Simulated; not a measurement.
## Rh, beta-Sn type: geometry optimisation

Theory: DFT, r2SCAN, plane waves (500 eV) with PAW, scalar-relativistic. The PAW files were generated under PBE, with cores re-solved for the functional.

k-point mesh 14×14×9, Fermi-Dirac smearing 0.1 eV, no spin polarisation. Cell and atoms relax.

Starting structure:

```
CELL_PARAMETERS angstrom
-2.36469 2.36469 1.29112
2.36469 -2.36469 1.29112
2.36469 2.36469 -1.29112
ATOMIC_POSITIONS crystal
Rh 0.00000 0.00000 0.00000
Rh 0.75000 0.25000 0.50000
```

Question: What cell does the relaxation end in?

Answer: P6_3/mmc with a = 2.704 Å, c = 4.355 Å (c/a = 1.611); 13.79 Å³ per atom against 14.44 at the start (-4.5 %).

The cell has left the beta-Sn structure type; it ends in P6_3/mmc.

Question: How much energy does the relaxation gain?

Answer: 547.2 meV per atom.

The k-point mesh keeps fewer symmetry operations than the starting structure has, so the cell can leave it.

Cost: the r2SCAN relaxation behind this (2 atoms in its input) took 20 min of wall time on one thread of Intel Xeon Platinum 8259CL (Skylake/Cascade Lake). The host was shared with other jobs. The program was a development build.
